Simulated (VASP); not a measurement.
ZnSnN2, 8 atoms in the cell. Symmetry: Pmc2_1, No. 26, orthorhombic system. Conventional cell: a = 3.409 Å, b = 5.892 Å, c = 5.541 Å, α = 90.00°, β = 90.00°, γ = 90.00°. Around Zn (site symmetry m) lie 4 N at 2.06 to 2.08 Å. Around Sn (site symmetry m) lie 4 N at 2.09 to 2.10 Å. N (site symmetry m) has 2 Zn at 2.06 to 2.08 Å and 2 Sn at 2.09 Å as nearest neighbours. N (site symmetry m) is surrounded by 2 Zn at 2.07 Å and 2 Sn at 2.10 Å. The cell was built by a generator and needn't be a form met in nature.

| Quantity | Value |
| --- | --- |
| Program | VASP 6.6.1 |
| Task | single point |
| Functional | PBE |
| Potentials or basis | VASP PAW PBE potentials, release 64 (Zn, Sn_d, N) |
| Cutoff | 520 eV |
| k mesh | 7 × 4 × 4 |
| Occupations | gaussian, width 0.15 eV |
| Spin | no spin polarisation |
| Further INCAR settings | PREC = Normal; LREAL = Auto; ALGO = Fast; EDIFF = 1e-05 |

Potentials or basis: VASP PAW PBE potentials, release 64 (Zn, Sn_d, N).

Command:

```sh
$ cat potpaw_PBE.64/Zn/POTCAR potpaw_PBE.64/Sn_d/POTCAR potpaw_PBE.64/N/POTCAR > POTCAR
$ mpirun -np 1 vasp_std > vasp.out
```

Hardware: 1 thread of Intel(R) Xeon(R) Platinum 8488C (Sapphire Rapids), with other jobs on the host.

Task: How long does it take, and how much memory?

Result: It took 93 s on 1 thread of Intel(R) Xeon(R) Platinum 8488C (Sapphire Rapids) (shared host), peak memory 0.22 GiB. Counts: scf iterations 16, k points 36.
